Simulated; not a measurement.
**CuF2: frozen-core PAW against all-electron methods**

```
CELL_PARAMETERS angstrom
3.19258 0.00000 0.00000
-1.59629 2.76486 0.00000
0.00000 0.00000 4.96186
ATOMIC_POSITIONS crystal
Cu 0.00000 0.00000 0.00000
F 0.33333 0.66667 0.18516
F 0.66667 0.33333 0.81484
```

Atom numbers follow the list: Cu1, F2, F3.

The cell was built from the CdI2 type and relaxed in the same program, and has space group P-3m1; it needn't be a known or the stable phase.

Methods: DFT, PBE, PAW with the program's default frozen-core files, scalar-relativistic; DFT, PBE, all-electron PAW with datasets made for the crystal, scalar-relativistic; DFT, PBE, all-electron LAPW, scalar-relativistic.

For PAW: a Γ-centred 16×16×9 k mesh, Fermi–Dirac smearing of 0.08 eV, cutoff 420 eV, no spin polarisation. The crystal-made all-electron datasets (AE datasets) take a cutoff of 400 eV at this cell. LAPW targets a basis error of 1 meV/atom. The runs share mesh, smearing and spin set-up. Plane-wave (PAW) pressures include the program's estimate of the Pulay term.

Stress and pressure are positive in compression.

In a metal, gradients converge slowly with the k mesh: the values move by tens of per cent from one mesh to another, at times in sign, so only the comparison on one mesh counts.

Levels count from the Fermi level.

| quantity | PAW | AE datasets | LAPW |
| --- | --- | --- | --- |
| pressure (GPa) | 0.01 | 0.03 | 0.03 |
| stress xx (GPa) | -0.01 | 0.01 | 0.01 |
| stress zz (GPa) | 0.04 | 0.06 | 0.06 |
| highest filled level at M (eV) | -0.451 | -0.449 | -0.449 |
| lowest empty level at M (eV) | 0.066 | 0.065 | 0.065 |
| highest filled level at H (eV) | -0.321 | -0.320 | -0.320 |
| lowest empty level at H (eV) | 8.800 | 8.799 | 8.799 |
| highest filled level at L (eV) | -0.473 | -0.471 | -0.471 |
| lowest empty level at L (eV) | 0.053 | 0.053 | 0.053 |
| field gradient Vzz at Cu1 (10²¹ V/m²) | -0.74 | -0.90 | – |
| field gradient Vzz at F2 (10²¹ V/m²) | -8.78 | -8.73 | – |

PAW's pressure differs from the LAPW value by -0.02 GPa.

Timing: 3 timed runs behind this (inputs of 3 atoms) took 25 to 72 s of wall time each, on one thread (processor not recorded). The program was a development build.
